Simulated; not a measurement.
Level of theory: DFT, PBEsol, scalar-relativistic, collinear spin; plane waves to 420 eV with PAW datasets, Γ-centred 8×8×8 mesh, 0.05 eV Gaussian smearing. The datasets are the program's generated set soft_2.

A crystal of composition GdX3, relaxed at this level of theory, gives this pattern between 10° and 80°.

Cu Kα1 powder pattern (kinematic, no thermal factors).
2θ (°) (relative intensity): 18.89 (1), 33.03 (100), 38.33 (51), 55.32 (36), 65.96 (42), 69.30 (12)

**Question.** Which lattice and cell does the pattern come from?

**Answer.** Cubic, space group Pm-3m (No. 221), a = 4.693 Å, b = 4.693 Å, c = 4.693 Å, α = 90.00°, β = 90.00°, γ = 90.00°. The line positions fix the lattice at most, not the space group, and lines under 1 % of the strongest aren't listed; this is the group of the computed cell.

The calculation on GdX3, where X is one element, gave:

| Property | Result |
| --- | --- |
| Band gap | zero (metallic) |
| Density of states at the Fermi level | about 0.6 states/(eV·atom) |
| Magnetic state | ferromagnetic (the only order tried) |
| Site spin moments | Gd 6.97 μB |
| Spin moment of the cell | 6.99 μB |
| f electrons (orthogonalised atomic orbitals) | Gd 7.16 |
| Formation energy from the elements (0 K, uncorrected) | -0.33 eV/atom |
| Bulk modulus (Birch–Murnaghan) | 55 GPa |
| Pressure derivative B0′ | 5.1 |

Sites: Gd on 1a, X on 3c.

**Question.** Which element is X?
A. Bi
B. Hg
C. Au
D. Tl

**Answer.** D. X is Tl, so the compound is GdTl3.

The start was a prototype's sites filled with these elements; the Crystallography Open Database holds the compound in this structure.

Without a U the 4f levels of Gd lie too near the Fermi level, so their share of the states there, and what hangs on it, is overstated. Scalar-relativistic only: spin–orbit splittings of the heavy atoms' levels are missing. Site moments are of spin, integrated over atomic spheres. No antiparallel order was tried.

Run times: 5 of the runs behind this (inputs of 4 atoms) took 12 to 68 s of wall time each (median 13 s), on 4 threads of Arm Neoverse N1. Launch command: `dft run input.yaml --threads 4 --pin off --max-ram 4096MiB --backend cpu --events-out ev --progress --plain --runs-dir out`. The hosts were shared, and the program was a development build.
